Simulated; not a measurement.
The elements of this relaxed trial crystal are hidden behind letters.

```
lattice vectors (Å)
   3.1638    0.0000    0.0000
   0.0000    3.1638    0.0000
   0.0000    0.0000    8.8973
fractional positions
X 0.5000 0.5000 0.2435
X 0.0000 0.0000 0.5000
X 0.5000 0.5000 0.7565
Z 0.0000 0.0000 0.0000
Q 0.0000 0.0000 0.2452
Q 0.5000 0.5000 0.5000
Q 0.0000 0.0000 0.7548
Q 0.5000 0.5000 0.0000
```

These are results of an electronic-structure code, DFT PBE, scalar-relativistic, plane waves, PAW, not measurements. Settings of the last relaxation (8-atom cell): 420 eV, 12×12×4 k points, Gaussian smearing of 0.01 eV, no spin polarisation.

| Property | Result |
| --- | --- |
| Space group | P4/mmm (No. 123) |
| Conventional cell | a = 3.164 Å, c = 8.897 Å |
| Volume per atom | 11.13 Å³ |
| Density | 4.86 g/cm³ |
| Formation energy | −1.378 eV/atom |
| Gap on the 12×12×4 mesh of the 8-atom cell | 0.28 eV |

Energies are uncorrected and count from the elements' standard states at the same level.

Question: X is a d-block element of period 4, Z is a p-block element of period 4 and Q is a p-block element of period 2. Which elements are they?

Answer: X = Sc, Z = Ga, Q = N, so the formula is Sc3GaN4. Density times volume gives a mean mass of 4.86 × 11.13/1.6605 = 32.6 u per atom, and this set has 32.6 u. Around Sc on a site of symmetry 4mm lie 6 N at 2.17–2.28 Å and 4 Ga at 3.11 Å; Ga has 6 N at 2.18–2.24 Å and 8 Sc at 3.11 Å; around N on a site of symmetry 4mm lie 1 Ga at 2.18 Å and 5 Sc at 2.24–2.27 Å; 3 more sites not described. Other sets within the hints have nearly the same mass, so mass alone doesn't settle it; this one was computed.

Kohn–Sham gaps at this level usually fall short of measured ones. Symmetry constrained the relaxation, so the result can be a saddle point.

Wall times with 8 atoms in the input, where recorded: PBE single point (2 runs), 5.8 to 17 s each; PBE cell relaxation (2 runs), 30 to 43 s each. They ran on one thread of Intel Xeon Platinum 8488C (Sapphire Rapids). Launch command: `dft run input.yaml --threads 1 --pin off --max-ram 2560MiB --backend cpu --events-out ev --progress --plain --runs-dir out`. The times give a sense of scale, and aren't a controlled comparison. The hosts were shared, and the program was a development build.
